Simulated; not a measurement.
# Be₂CdS₃: which arrangement of Be and Cd?

Theory: DFT PBE, scalar-relativistic, plane waves, PAW. All cells share a 420 eV cutoff and Γ-centred k meshes spaced about 0.3 Å⁻¹ or finer (0.25 for metals, 2π included). No spin polarisation.

Temperature and zero-point effects are left out. Each row is a relaxed arrangement of Be and Cd on shared sites of the zinc blende type. The column n gives the unlike atoms among the 12 nearest shared sites, averaged over those sites; energies count from the lowest row.

```tsv
row	space group	source	atoms	n (of 12)	V (Å³/atom)	gap on mesh (eV)	ΔE (meV/atom)
1	I-4m2 (No. 119)	invented	6	5.33	17.77	2.58	?
2	Cc (No. 9)	invented	12	6.67	17.63	3.02	6.6
3	Imm2 (No. 44)	invented	6	6.67	17.57	2.68	0.0
```

The cell of row 1:

```cif
data_structure
_symmetry_space_group_name_H-M 'P 1'
_symmetry_Int_Tables_number 1
_cell_length_a 8.5297
_cell_length_b 8.5297
_cell_length_c 8.5297
_cell_angle_alpha 155.499
_cell_angle_beta 155.499
_cell_angle_gamma 34.925
_cell_volume 106.62
loop_
_atom_site_label
_atom_site_type_symbol
_atom_site_fract_x
_atom_site_fract_y
_atom_site_fract_z
_atom_site_occupancy
Be1 Be 0.67762 0.67762 0.00000 1
Be2 Be 0.32238 0.32238 0.00000 1
Cd1 Cd 0.00000 0.00000 0.00000 1
S1 S 0.60763 0.10763 0.50000 1
S2 S 0.89237 0.39237 0.50000 1
S3 S 0.25000 0.75000 0.50000 1
```

Task: Estimate the missing energy, and say where the row ranks.

Result: 29.1 meV/atom, above row 2, the highest. It has the fewest unlike neighbours and lies highest, so they lower the energy here. Rows 2 and 3 share n and still differ by 6.6 meV/atom, so farther pairs, strain or a change of electronic state count too. Row 1: Be is surrounded by 4 S at 2.14–2.16 Å; around Cd lie 4 S at 2.52 Å; S on a site of symmetry 2mm has 2 Be at 2.14 Å and 2 Cd at 2.52 Å; around S on a site of symmetry -4m2 lie 4 Be at 2.16 Å.

Kohn–Sham gaps at this level usually fall short of measured ones. The lowest form computed is outside the table: Cmc2_1, 21 meV/atom below the lowest row. Only small cells were tried; in real samples the shared sites are often disordered. Some structure types and database cells were kept out of the candidates from the start, so a known form may be missing.

Wall times, where recorded: PBE cell relaxation (8 runs, 6 to 12 atoms), 21 to 99 s each on one thread; PBE phonon run, 5.5 min on 3 threads. They ran on Arm Neoverse V1. Launch command of the longest: `dft run input.yaml --threads 3 --pin off --max-ram 7680MiB --backend cpu --events-out ev --progress --plain --runs-dir out`. This isn't a like-for-like benchmark. The hosts were shared, so the times are rough. The program was a development build.
